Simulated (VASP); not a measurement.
Wanted: the native input for a VASP 6.6.1 run.

| Item | Value |
| --- | --- |
| Task | single point |
| Functional | PBE |
| Potentials or basis | VASP PAW PBE potentials, release 64 (Hg, I) |
| Cutoff | 520 eV |
| k mesh | 3 × 3 × 2 |
| Occupations | methfessel-paxton, width 0.001 eV |
| Spin | collinear spin, typed start |
| Starting moments | [0.2, 0.2, 0.2, 0.2, 0.2] μB |
| Dipole correction | no |
| Further INCAR settings | ALGO = Fast; EDIFF = 1e-06; NBANDS = 34; ISYM = 0 |

The structure of Hg2I3 (a cell with a defect) lies in POSCAR:

```
Hg2I3
1.0
    4.3998870000     -0.0163960000      0.0089750000
   -0.0163960000      4.3383470000     -0.0061190000
    0.0254620000     -0.0173600000     12.4198070000
Hg I
2 3
Direct
    0.9532376013      0.0361197865      0.9910647331
    0.5430985216      0.4961290609      0.4760587266
    0.0152172607      0.4482362577      0.1536821130
    0.4964451566     -0.0146691261      0.3839012671
    0.5146071050      0.9816231344      0.8518019606
```

The cell was built by a generator and needn't be a form met in nature.

These files were run (other wordings do the same):

INCAR

```
SYSTEM = Hg2I3
PREC = Accurate ; ENCUT = 520
EDIFF = 1E-6 ; ISMEAR = 1
SIGMA = 0.001 ; LREAL = .FALSE.
LASPH = .TRUE. ; NELM = 150
ALGO = Fast ; ISIF = 2
LWAVE = .FALSE. ; LCHARG = .FALSE.
ISPIN = 2 ; MAGMOM = 0.2 0.2 0.2 0.2 0.2
LORBIT = 11 ; GGA = PE
NBANDS = 34 ; ISYM = 0
```

KPOINTS

```
Automatic mesh
0
G
  3 3 2
  0 0 0
```

Potentials or basis: VASP PAW PBE potentials, release 64 (Hg, I).

The run is started by

```bash
$ cat potpaw_PBE.64/Hg/POTCAR potpaw_PBE.64/I/POTCAR > POTCAR
$ mpirun -np 1 vasp_std > vasp.out
```

Results of the run:

```json
{"Pressure": "6.2 GPa", "Largest force": "3.826 eV/Å", "Band gap on the k mesh": "none (metal or under the smearing width)", "Net moment": "0.33 μB per cell", "Site moments": "Hg +0.00, +0.10; I +0.01, +0.10, +0.00 μB", "Valence electrons inside the program's atomic spheres": "Hg 10.47, 10.69; I 4.28, 4.39, 4.29"}
```

Caveat: the k mesh is coarse (spacing up to 0.48 Å⁻¹), so the values aren't converged.

Run time: 2.5 min on 1 thread of Intel(R) Xeon(R) Platinum 8488C (Sapphire Rapids) (shared host), peak memory 0.45 GiB.
